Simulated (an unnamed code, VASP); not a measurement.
BP: VASP beside the unnamed code

```
CELL_PARAMETERS angstrom
6.41197 0.00000 0.00000
-3.20598 5.55293 0.00000
0.00000 0.00000 15.50000
ATOMIC_POSITIONS crystal
B 0.16667 0.33333 0.25806
B 0.16667 0.83333 0.25806
B 0.66667 0.33333 0.25806
B 0.66667 0.83333 0.25806
P 0.33333 0.16667 0.25806
P 0.33333 0.66667 0.25806
P 0.83333 0.16667 0.25806
P 0.83333 0.66667 0.25806
```

Alike in both runs: task single point; functional PBE; dispersion D3(BJ); k mesh 6 × 6 × 1; occupations gaussian, width 0.05 eV; no spin polarisation.

```csv
,VASP,unnamed code
version,VASP 6.6.1,unnamed code
potentials or method,"VASP PAW PBE potentials, release 64 (B, P)","scalar-relativistic, plane waves, PAW"
plane-wave cutoff (eV),520,420
valence electrons in the cell,32,32
```

VASP gave:

```
gap on the k mesh at the Fermi level (eV) : 0.90
least direct gap on the mesh (eV)         : 0.90
```

Q: Estimate the unnamed code's values.

A: gap on the k mesh at the Fermi level (eV): 0.89; least direct gap on the mesh (eV): 0.89.

The functional is the same, so the differences come from potentials, cutoffs and numerics.

Run times:

|  | VASP | unnamed code |
| --- | --- | --- |
| wall time | not given | 8.8 s |
| run on | 1 core | 1 thread |
| processor | AMD EPYC 7571 | Arm Neoverse V2 |
| launch command | `mpirun -np 1 vasp_std > vasp.out` | `dft run input.yaml --threads 1 --pin off --max-ram 3072MiB --backend cpu --events-out ev --progress --plain --runs-dir out` |

Each time is that of a single run on a host shared with other jobs, which can slow it. A run may also have computed things that aren't shown. The unnamed code was a development build.
